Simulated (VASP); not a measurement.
# Be2C in VASP: one cell, several levels of theory

Aim: gap, levels, forces and stress of Be2C in the antifluorite structure, under -3.0 % strain along x alone at fixed geometry. Runs: PBE, r2SCAN. The results are then set beside those of the unnamed code for the same cell.

Program: VASP 6.6.1. PAW datasets, plane waves. No spin polarisation and no zero-point or thermal motion.

## Step 1: The structure to begin with

The cell comes from an earlier relaxation with r2SCAN in another program, then strained, with the atoms relaxed again.

It is tetragonal, I4/mmm (No. 139); a = 3.055 Å, c = 4.191 Å in the conventional setting, 6.52 Å³ an atom. Near C stand 8 Be at 1.85 Å; near Be stand 4 C at 1.85 Å and 2 Be at 2.10 Å.

Structure file:

```cif
data_structure
_symmetry_space_group_name_H-M 'I4/mmm'
_symmetry_Int_Tables_number 139
_cell_length_a 3.0554
_cell_length_b 3.0554
_cell_length_c 4.1913
_cell_angle_alpha 90.000
_cell_angle_beta 90.000
_cell_angle_gamma 90.000
_cell_volume 39.13
loop_
_atom_site_label
_atom_site_type_symbol
_atom_site_symmetry_multiplicity
_atom_site_Wyckoff_symbol
_atom_site_fract_x
_atom_site_fract_y
_atom_site_fract_z
_atom_site_occupancy
C1 C 2 a 0.00000 0.00000 0.00000 1
Be1 Be 4 d 0.50000 0.00000 0.25000 1
```

## Step 2: Single point with PBE

Contents of INCAR:

```
ENCUT = 520.000000
SIGMA = 0.020000
EDIFF = 1.00e-07
GGA = PE
PREC = Accurate
IBRION = -1
ISIF = 2
ISMEAR = -1
NBANDS = 11
NELM = 120
NSW = 0
LASPH = .TRUE.
LCHARG = .FALSE.
LWAVE = .FALSE.
LREAL = .FALSE.
```

Contents of KPOINTS:

```
KPOINTS created by Atomic Simulation Environment
0
Gamma
10 10 10
0 0 0
```

Contents of KPOINTS_OPT:

```
special points
7
Reciprocal
0.0000000000 0.0000000000 0.0000000000 1
0.5000000000 0.0000000000 0.5000000000 1
0.6250000000 0.2500000000 0.6250000000 1
0.3750000000 0.3750000000 0.7500000000 1
0.5000000000 0.5000000000 0.5000000000 1
0.5000000000 0.2500000000 0.7500000000 1
0.0000000000 0.5000000000 0.5000000000 1
```

Contents of POSCAR:

```
C  Be
 1.0000000000000000
     0.0000000000000000    2.1604856385000000    2.1604856385000000
     2.0956710692999998    0.0000000000000000    2.1604856385000000
     2.0956710692999998    2.1604856385000000    0.0000000000000000
 C   Be
   1   2
Cartesian
  0.0000000000000000  0.0000000000000000  0.0000000000000000
  1.0478355346499999  1.0802428192500000  1.0802428192500000
  3.1435066039499997  3.2407284577500000  3.2407284577500000
```

Potentials: the recommended PBE PAW datasets, 8 valence electrons in the neutral cell.

Run with:

```
mpirun -np 1 vasp_std
```

## Step 3: Single point with r2SCAN

Contents of INCAR:

```
ENCUT = 520.000000
SIGMA = 0.010000
EDIFF = 1.00e-07
ALGO = Normal
METAGGA = R2SCAN
PREC = Accurate
IBRION = -1
ISIF = 2
ISMEAR = 0
NBANDS = 11
NELM = 120
NSW = 0
LASPH = .TRUE.
LCHARG = .FALSE.
LWAVE = .FALSE.
LREAL = .FALSE.
```

KPOINTS is that of step 2.

KPOINTS_OPT is that of step 2.

POSCAR is that of step 2.

What does the calculation give? Wanted: for each run, gap; pressure; the unnamed code: gap; the unnamed code: pressure.

The runs gave:

```
 level  gap (eV)  pressure (GPa)  unnamed: gap (eV)  unnamed: pressure (GPa)
   PBE      0.72            8.14              0.74                    7.72
r2SCAN      1.07            7.73              1.08                    6.71
```

**Reading.** The gap runs from 0.72 eV (PBE) to 1.07 eV (r2SCAN). The two programs agree on the gap within 0.02 eV, far less than the spread between functionals. Datasets and cutoffs are each program's own.

Wall times with 3 atoms in the input: PBE single point, 10 s; r2SCAN single point, 45 s. They ran on one MPI rank of Intel Xeon Platinum 8488C. The times give a sense of scale, and aren't a controlled comparison. The hosts were shared with other jobs.
